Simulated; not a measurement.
**RhTe (rocksalt): equation of state**

One table from this session's results is given with a row withheld; the runs are named, their logs left out.

Method: DFT r²SCAN, scalar-relativistic, plane waves, PAW.

1 further run of the same task is left out (set aside as unsound or not needed). Runs told in other sessions of the task aren't counted.

### Starting point

The structure is cubic, space group Fm-3m (No. 225). Conventional cell: a = 5.449 Å, b = 5.449 Å, c = 5.449 Å, α = 90.00°, β = 90.00°, γ = 90.00°. Rh (site symmetry m-3m) is surrounded by 6 Te at 2.72 Å. Te (site symmetry m-3m) has 6 Rh at 2.72 Å in its first shell of neighbours.

As a file:

```xyz
2
Lattice="0.0000 2.7243 2.7243 2.7243 0.0000 2.7243 2.7243 2.7243 0.0000" Properties=species:S:1:pos:R:3 pbc="T T T"
Rh    2.7243    2.7243    2.7243
Te    0.0000    0.0000    0.0000
```

An earlier run at r²SCAN left this cell at 20.220 Å³/atom and 0.00 GPa (10×10×10 mesh).

Volume factors to run: 0.980, 1.020, 0.960, 1.040, 1.070.

Set-up of the first run:

Input file input.yaml:

```yaml
crystal:
  lattice:
    - [0.0, 2.7060630808, 2.7060630808]
    - [2.7060630808, 0.0, 2.7060630808]
    - [2.7060630808, 2.7060630808, 0.0]
  atoms:
    - { symbol: Rh, position: [0.5, 0.5, 0.5] }
    - { symbol: Te, position: [0.0, 0.0, 0.0] }
basis:
  ecutwfc: 500
  ecutrho_ratio: 4
kpoints:
  mp_grid: { grid: [10, 10, 10] }
hamiltonian:
  xc: r2scan
scf:
  occupations: { method: gaussian, width: 0.05 }
output:
  forces: true
  stress: true
  eigenvalues: true
```

Started as:

```
$ dft run input.yaml --threads 2 --pin off --max-ram 2662MiB --backend cpu --events-out ev --progress --plain --runs-dir out
```

Steps of the session up to this table: Volume × 0.980; Scaling the volume by 1.020; At 0.960 of the relaxed volume; Scaling the volume by 1.040; At 1.070 of the relaxed volume.

One of the session's tables, all rows but one given; the rest of the session is left out.

It belongs to the step «Energy and pressure against volume». 

| volume (Å³/atom) | energy (meV/atom) | pressure (GPa) |
| --- | --- | --- |
| 19.411 | 13.81 | 5.69 |
| 19.816 | 3.32 | 2.67 |
| 20.220 | 0.00 | 0.00 |
| 20.625 | 3.01 | -2.36 |
| 21.029 | ? | ? |
| 21.636 | 33.61 | -7.12 |

Estimate the missing values for volume (Å³/atom) = 21.029.

Worked estimate for «energy (meV/atom)». A straight line through the neighbours (20.625, 3.01) and (21.636, 33.61) gives 3.01 + (33.61 − 3.01) × (21.029 − 20.625) / (21.636 − 20.625) = 15.24; a parabola fitted to 3 rows on both sides gives 11.28.

**Answer.** energy (meV/atom): 11.62; pressure (GPa): -4.44. In «energy (meV/atom)» the line misses by +3.62 and the parabola by -0.34.

Cost: 6 of the runs behind this (r2SCAN single point; inputs of 2 atoms) needed 2.7 to 14 s of wall time each (median 2.8 s), on 2 threads of Arm Neoverse V2. The hosts were shared with other jobs. The program was a development build.
